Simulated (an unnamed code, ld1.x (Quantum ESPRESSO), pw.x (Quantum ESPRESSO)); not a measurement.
**Re: does the TM potential hold in the solid?**

| Quantity | Value |
| --- | --- |
| Element | rhenium (Re) |
| Generator | ld1.x (Quantum ESPRESSO) 7.5 |
| Type | norm-conserving Troullier–Martins (Kleinman–Bylander form) |
| Functional | PBE |
| Relativity | scalar-relativistic |
| Frozen core | [Xe] 4f14 |
| Valence charge | 7 |
| Reference configuration | 5d5 6s2 6p0 |
| Partial waves | 6s (bound): rc 2.25 bohr; 5d (bound): rc 2.50 bohr; 6p (bound, empty): rc 2.80 bohr |
| Local potential | the p channel |
| Core correction | a·sin(br)/r model core inside 2.10 bohr |

Crystal test: diamond Re in pw.x 7.5, no spin, 8³ k-points, Fermi–Dirac smearing 0.01 Ry, cutoffs 50/200 Ry. The reference is all-electron LAPW (unnamed code) with the same functional, mesh and smearing; V0 and B0 come from Birch–Murnaghan fits to the pressures at five volumes. Errors are pseudo minus all-electron; Δ is the rms difference of the E(V) curves that follow from these fits, minima aligned, over ±6 % about the mean V0. Mesh and smearing are coarse, so the numbers serve the comparison and aren't converged zero-temperature values; the lattice is a test structure that the element need not adopt.

```json
{"V (Å³/atom)": "21.456", "P all-electron (GPa)": "9.93", "P pseudo (GPa)": "33.45"}
{"V (Å³/atom)": "22.020", "P all-electron (GPa)": "4.57", "P pseudo (GPa)": "26.02"}
{"V (Å³/atom)": "22.585", "P all-electron (GPa)": "-0.13", "P pseudo (GPa)": "19.48"}
{"V (Å³/atom)": "23.150", "P all-electron (GPa)": "-4.26", "P pseudo (GPa)": "13.71"}
{"V (Å³/atom)": "23.714", "P all-electron (GPa)": "-7.88", "P pseudo (GPa)": "8.62"}
```

All-electron: a0 = 5.652 Å (V0 = 22.57 Å³/atom), B0 = 176.6 GPa.

Pseudopotential: mean pressure error (GPa): +19.81. The pressure does not cross zero within the volumes sampled, so no fit is given. The largest radius (2.80 bohr) exceeds half the bond length (2.31 bohr), so the spheres overlap, which is one possible source of error among others. This is a poor potential for the solid.

**Question.** At the middle volume, how do free energy and pressure move when the wave cutoff is lowered (ecutrho kept at four times it)?

**Answer.**

```json
{"cutoff (Ry)": "22", "shift of F (meV/atom)": "+1058.2", "shift of P (GPa)": "-37.45"}
{"cutoff (Ry)": "30", "shift of F (meV/atom)": "+45.0", "shift of P (GPa)": "-2.88"}
{"cutoff (Ry)": "40", "shift of F (meV/atom)": "+3.5", "shift of P (GPa)": "+0.08"}
```

The run at the middle volume (29 k-points, 8 iterations) took about 18 s on one core of a shared host (Neoverse-N1, 64 threads, 124 GiB, load 58).
